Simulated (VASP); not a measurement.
## VASP 6.6.1 run: CsI

INCAR

```
IBRION = -1
LCHARG = .FALSE.
NSW = 0
MAGMOM = 2 2
EDIFF = 1E-7
SIGMA = 0.2
LASPH = .TRUE.
ENCUT = 520
ISIF = 2
NELM = 120
LREAL = .FALSE.
ISMEAR = 1
PREC = Accurate
ISPIN = 2
GGA = CA
LWAVE = .FALSE.
NBANDS = 15
```

KPOINTS

```
KPOINTS created by Atomic Simulation Environment
0
Gamma
6 6 6
0 0 0
```

POSCAR

```
Cs I
 1.0000000000000000
     4.6081396953655354    0.0000000000000000   -0.0000000000000000
     0.0000000000000000    4.6081396953655354   -0.0000000000000000
    -0.0000000000000000   -0.0000000000000000    4.6081396953655354
 Cs  I
   1   1
Cartesian
  0.0000000000000000  0.0000000000000000 -0.0000000000000000
  2.3040698476827677  2.3040698476827677  2.3040698476827677
```

The recommended LDA PAW datasets give the neutral cell 16 valence electrons.

Command

```
mpirun -np 1 vasp_std
```

Question: How does this run end, and what does it give?

Answer: It converged. Results: pressure -1.6 GPa; magnetic moment of the cell 0.00 μB.

OSZICAR

```
N       E                     dE             d eps       ncg     rms          rms(c)
DAV:   1     0.827732860595E+02    0.82773E+02   -0.63379E+03  1200   0.882E+02
DAV:   2     0.171783862954E+01   -0.81055E+02   -0.74050E+02  1702   0.138E+02
DAV:   3    -0.519894618904E+01   -0.69168E+01   -0.68901E+01  1592   0.450E+01
DAV:   4    -0.529399325770E+01   -0.95047E-01   -0.95040E-01  1570   0.640E+00
DAV:   5    -0.529471357698E+01   -0.72032E-03   -0.72031E-03  1643   0.502E-01    0.709E+00
DAV:   6    -0.612602664201E+01   -0.83131E+00   -0.31870E-01  1305   0.357E+00    0.220E+00
DAV:   7    -0.612642992315E+01   -0.40328E-03   -0.67221E-02  1389   0.163E+00    0.124E+00
DAV:   8    -0.611651995670E+01    0.99100E-02   -0.85740E-03  1557   0.529E-01    0.732E-01
DAV:   9    -0.611350377793E+01    0.30162E-02   -0.33813E-03  1515   0.331E-01    0.223E-01
DAV:  10    -0.611349168908E+01    0.12089E-04   -0.79479E-04  1487   0.163E-01    0.964E-02
DAV:  11    -0.611350233399E+01   -0.10645E-04   -0.93251E-05  1396   0.592E-02    0.497E-02
DAV:  12    -0.611351221515E+01   -0.98812E-05   -0.17427E-05  1515   0.244E-02    0.317E-02
DAV:  13    -0.611351806200E+01   -0.58469E-05   -0.47389E-06  1417   0.140E-02    0.881E-03
DAV:  14    -0.611351900764E+01   -0.94564E-06   -0.77338E-07  1487   0.561E-03    0.189E-03
DAV:  15    -0.611351905845E+01   -0.50807E-07   -0.91498E-08  1146   0.168E-03
   1 F= -.61135191E+01 E0= -.61168507E+01  d E =0.999502E-02  mag=    -0.0001
```

On sound settings LDA gives a gap of 3.45 eV on its mesh and a pressure of -1.6 GPa for the intended cell.

The VASP run behind this (2 atoms in its input) took 41 s (wall time) on one MPI rank of Intel Xeon Platinum 8488C. The host was shared, so the time is rough.
